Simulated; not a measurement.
WSi2N4 as a MoSi2N4-type monolayer was put through the program (plane waves). The cell was relaxed with r2SCAN and then strained, so it isn't that functional's minimum.

The cell given to it:
```
CELL_PARAMETERS angstrom
2.89579 0.00000 0.00000
-1.44789 2.50783 0.00000
0.00000 0.00000 37.76079
ATOMIC_POSITIONS crystal
W 0.00000 0.00000 0.34427
N 0.33333 0.66667 0.37741
N 0.33333 0.66667 0.31114
Si 0.33333 0.66667 0.42336
Si 0.33333 0.66667 0.26519
N 0.66667 0.33333 0.43641
N 0.66667 0.33333 0.25214
```
Periodic in the plane only; c spans the vacuum.

Main lines of the log:
```
scf.n_extra_bands = 5 over 21 filled bands (N_el = 42.0): the run solves 26 bands
Pseudopotential: W, paw, valence charge 14, recommended cutoff 420 eV (normal)
Pseudopotential: N, paw, valence charge 5, recommended cutoff 420 eV (normal)
Pseudopotential: Si, paw, valence charge 4, recommended cutoff 420 eV (normal)
Functional definition: HSE06
Crystal: 7 atoms, lattice volume = 274.224 Å³
Basis set: ecut = 420 eV, 5347 PW (Γ)
Bands: 26, of which v1, the nominal top of the filled ones, is band 21 counted from 1 (20 counted from 0)
Symmetry: 12 space group operations
Space group: P-6m2 (ITA 187)
k-points: 7 of 36 (time reversal used)
Exchange kernel: α = 0.2500, screened, ω = 0.2079 Å⁻¹, Wigner–Seitz truncation, v(0) = 1041.1507 eV·Å³, q-mesh 6×6×1
preconditioner: auto → none  [insulator: Δε(μ)=2.723 eV  ℏωp=13.1 eV]
hybrid outer 1: dexx = +1.602e-2 eV, tail = 2.48e-5 eV
hybrid outer 2: dexx = +4.501e-7 eV, tail = 7.88e-9 eV, Δε = 3.39e-3 eV, ΔF = 4.25e-3 eV/Å
Free energy (F): -13200.785421 eV
Fermi energy:    -5.528938 eV
--- Per-component energies (eV) ---
  E_band       = -931.752871
  E_kinetic    = 1077.629109
  E_local      = -151784.226735
  E_nonlocal   = 225.555348
  E_hartree    = 75237.152153
  E_xc         = -500.613014
  E_vxc        = -515.893909
  E_exx        = -108.442769
  E_paw        = -10113.803054
  E_vpaw       = -192.234518
  E_ewald      = 72769.092826
  E_core_change = -3.129658
--- Forces (eV/Å), atoms counted from 1 ---
  atom   1  W       0.00000      0.00000      0.00000
  atom   2  N       0.00000      0.00000    -0.29293
  atom   3  N       0.00000      0.00000      0.29293
  atom   4  Si      0.00000      0.00000    -0.02185
  atom   5  Si      0.00000      0.00000      0.02185
  atom   6  N       0.00000      0.00000    -0.02903
  atom   7  N       0.00000      0.00000      0.02903
--- 2D stress c σ (N/m, compression-positive) ---
       -2.400776       0.000000       0.000000
        0.000000      -2.400776       0.000000
        0.000000       0.000000       0.000000
  P = ½ c Tr σ = -2.4008 N/m
--- Band table (eV; the first three rows and the last of 7) ---
  k-point 0: bands = […, -10.0281, -10.0281, -8.6920, -8.6920, -8.6626, -5.5289, -1.7793, -1.7793, -0.9111, -0.9111, …]
  k-point 1: bands = […, -9.9657, -9.7737, -9.2689, -9.2339, -8.5242, -6.2791, -1.9174, -1.7475, -0.9965, -0.1328, …]
  k-point 2: bands = […, -10.5138, -10.1041, -9.5228, -8.7230, -8.4792, -7.1472, -1.5216, -1.4667, -1.2226, -0.4372, …]
  k-point 6: bands = […, -11.5055, -11.1893, -9.4813, -8.9323, -8.5734, -5.8284, -2.8300, 0.2373, 0.6999, 0.9829, …]
```

Levels at the listed points, from bands.tsv (eV from the Fermi energy, bands near the gap, counted from 0):
```tsv
# k_distance	band_16	band_17	band_18	band_19	band_20	band_21	band_22	band_23	band_24
# fermi_ev = -5.528938
# [0, 0, 0] at k_distance = 0.000000
# [0.5, 0, 0] at k_distance = 1.252715
# [0.3333333333, 0.3333333333, 0] at k_distance = 1.975970
# levels_relative_to = fermi_ev
0.000	-4.499	-3.163	-3.163	-3.134	0.000	3.750	3.750	4.618	4.618
1.253	-4.942	-3.651	-2.721	-2.718	-1.449	3.165	3.718	5.042	5.065
1.976	-5.660	-3.952	-3.403	-3.044	-0.300	2.699	5.766	6.229	6.512
```
In order the rows are Γ, M, K.

Problem. Which of these blocks stood in the input: relax, gw, phonons, dielectric, magnetization (spin_orbit)?

Solution. None of them. A single point prints forces and stress when the output block asks for them.

Problem. Which k mesh was typed?

Solution. 6×6×1, Γ-centred.

Problem. How were the bands filled?

Solution. Fixed occupations.

Problem. What wall time did it need on 1 × NVIDIA H100 80GB HBM3 with 2 threads of AMD EPYC 7R13 Processor (Zen 3) (shared host), load about 1.4 per core, and what peak of host memory did it reach?

Solution. About 24 s, with a peak of 3.3 GiB.

The calculation is spin-unpolarised, and the structure need not be a phase that has been made.

No spin-orbit coupling is included; it can move band edges with weight on the heavy atoms by tenths of an eV.

The meshes of the hybrids are coarse, so their gaps aren't converged to the digits shown.
